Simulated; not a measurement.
**YCu: the effect of functional**

Crystal: YCu.

```
Y Cu
1.0
     0.00000    2.87800    2.87800
     2.87800    0.00000    2.87800
     2.87800    2.87800    0.00000
Y Cu
1 1
Direct
  0.50000 0.50000 0.50000
  0.00000 0.00000 0.00000
```

The cell was built by a generator and needn't be a form met in nature.

Alike in all runs:

```yaml
Program: an electronic-structure code
Task: band structure
Potentials_or_basis: built-in PAW
k_mesh: 8 × 8 × 8
Occupations: fermi-dirac, width 0.05 eV
Spin: no spin polarisation
```

Q: One run gave: pressure -2.9 GPa. Which functional did it use?
A. RPBE
B. PBEsol
C. PBE
D. revPBE
E. BLYP

A: B.

```tsv
functional	cutoff	pressure (GPa)
LDA	420 eV (not typed: the program's choice for these potentials)	-5.2
PBE	420 eV (not typed: the program's choice for these potentials)	0.0
PBEsol	420 eV (not typed: the program's choice for these potentials)	-2.9
RPBE	420 eV (not typed: the program's choice for these potentials)	2.1
revPBE	420 eV (not typed: the program's choice for these potentials)	1.5
BLYP	420 eV (not typed: the program's choice for these potentials)	2.4
r2SCAN	500 eV (not typed: the program's choice for these potentials)	-0.8
```

Caveats: the PAW data sets come from PBE, with cores solved anew for the run's functional, which leaves a small shift of forces and pressure (some runs).

Wall-clock times with 2 atoms in the input: PBE band structure, 1.8 s; PBEsol band structure, 1.8 s; RPBE band structure, 1.9 s; BLYP band structure, 1.9 s; LDA band structure, 2.5 s; revPBE band structure, 2.5 s; r2SCAN band structure, 4.3 s. They ran on 2 threads of Arm Neoverse V2. Each time covers all that its run computed. The hosts were shared with other jobs. The program was a development build.
